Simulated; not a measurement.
Level of theory: DFT PBE, scalar-relativistic, plane waves, PAW. Settings: cutoff 420 eV, Γ-centred meshes spaced at most about 0.3 Å⁻¹, and about 0.25 Å⁻¹ or finer for metals (2π included), Gaussian smearing. No spin polarisation.

Temperature and zero-point effects are left out.

Two forms of Ti3Te3Mo2 were relaxed alike.

A.

```yaml
crystal:
  lattice:
    - [4.59382, 0.00000, 0.00000]
    - [0.00000, 4.70000, 0.00000]
    - [0.00000, 0.00000, 6.81895]
  atoms:
    - { symbol: Ti, position: [0.50000, 0.50000, 0.73351] }
    - { symbol: Ti, position: [0.50000, 0.50000, 0.26649] }
    - { symbol: Ti, position: [0.50000, 0.00000, 0.00000] }
    - { symbol: Te, position: [0.50000, 0.00000, 0.50000] }
    - { symbol: Te, position: [0.00000, 0.50000, 0.00000] }
    - { symbol: Te, position: [0.00000, 0.50000, 0.50000] }
    - { symbol: Mo, position: [0.00000, 0.00000, 0.76006] }
    - { symbol: Mo, position: [0.00000, 0.00000, 0.23994] }
```

B.

```yaml
crystal:
  lattice:
    - [7.46860, 0.00000, 0.00000]
    - [-3.73430, 6.46800, 0.00000]
    - [0.00000, 0.00000, 3.45747]
  atoms:
    - { symbol: Ti, position: [0.44048, 0.00000, 0.50000] }
    - { symbol: Ti, position: [0.55952, 0.55952, 0.50000] }
    - { symbol: Ti, position: [0.00000, 0.44048, 0.50000] }
    - { symbol: Te, position: [0.73407, 0.00000, 0.00000] }
    - { symbol: Te, position: [0.26593, 0.26593, 0.00000] }
    - { symbol: Te, position: [0.00000, 0.73407, 0.00000] }
    - { symbol: Mo, position: [0.33333, 0.66667, 0.00000] }
    - { symbol: Mo, position: [0.66667, 0.33333, 0.00000] }
```

Problem. Which would you expect to be lower, and how large is the difference?

Solution. B is lower, by 110 meV/atom. A has space group Pmmm (No. 47), 18.4 Å³/atom and no gap on its mesh; B has space group P-62m (No. 189), 20.9 Å³/atom and no gap. Counting Te atoms around Mo and Ti (those within 1.25 times the shortest such distance or 1.15 times the sum of covalent radii, 1.27 where that leaves under three; a plus sign parts nearer from farther groups), A has Ti 6, Mo 6 and B has Ti 2+4, Mo 3. The lower one is the more open, so pressure narrows the difference. In A, Ti on a site of symmetry mm2 has 6 Te at 2.79–2.93 Å, 2 Ti at 2.97 Å, 1 Ti at 3.18 Å, 4 Mo at 3.29 Å and 1 Ti at 3.63 Å; around Te on its first site lie 4 Ti at 2.84 Å, 4 Mo at 2.90 Å, 4 Te at 3.29 Å and 2 Ti at 3.41 Å; around Mo lie 2 Ti at 2.82 Å, 6 Te at 2.86–2.94 Å, 1 Mo at 3.27 Å, 4 Ti at 3.29 Å and 1 Mo at 3.55 Å; 3 more sites not described. In B, around Ti lie 2 Te at 2.79 Å, 4 Mo at 2.80 Å and 4 Te at 3.35 Å; Te is surrounded by 2 Mo at 2.78 Å, 2 Ti at 2.79 Å, 4 Ti at 3.35 Å and 4 Te at 3.44–3.46 Å; Mo has 3 Te at 2.78 Å, 6 Ti at 2.80 Å and 2 Mo at 3.46 Å. Both come from invented guesses.

Spin–orbit coupling, which can matter for Te, is left out. Cells relaxed within their symmetry can be saddle points.
